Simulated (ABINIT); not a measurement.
The system is Si3S.

```
Si S
1.0
     3.78170    0.00000    0.00000
    -1.89085    3.27505    0.00000
     0.00000    0.00000    6.19457
Si S
3 1
Direct
  0.31868 0.00000 0.63732
  0.00000 0.31868 0.63732
  0.68132 0.68132 0.63732
  0.00000 0.00000 0.87832
```

The cell was built by a generator and needn't be a form met in nature.

Base run:

```yaml
Program: ABINIT 10.8.3 (patched build)
Functional: PBE
Potentials_or_basis: JTH PAW PBE v2.0
Cutoff: 544 eV
k_mesh: 6 × 6 × 4
Occupations: fermi-dirac, width 0.05 eV
Spin: no spin polarisation
```

Its results: band gap on the k mesh none (metal or under the smearing width); pressure 60.5 GPa; largest force 13.380 eV/Å.

Task: The run is repeated on the same cell with these changes: functional from PBE to PBEsol; potentials or basis from JTH PAW PBE v2.0 to PseudoDojo NC SR PBEsol v0.4.1 standard; cutoff from 544 eV to 707 eV. What comes out?

Result: Band gap on the k mesh none (metal or under the smearing width); pressure 58.6 GPa; largest force 13.200 eV/Å.

Caveats: the pressure on the cell as given is tens of GPa; this functional lacks dispersion, which binds the layers, so the pressure and a relaxed spacing across them are unreliable; forces of over 1 eV/Å show positions far from the minimum, so gaps and moduli don't describe the material at rest; the atomic spheres overlap (some runs).

Wall-clock times with 4 atoms in the input: PBE single point, 33 s on one thread of Arm Neoverse V2; PBEsol single point, 81 s on one thread of Intel Xeon Platinum 8259CL (Skylake/Cascade Lake). Launch command: `abinit run.abi > log 2>&1`. Each time covers all that its run computed. The hosts were shared with other jobs.
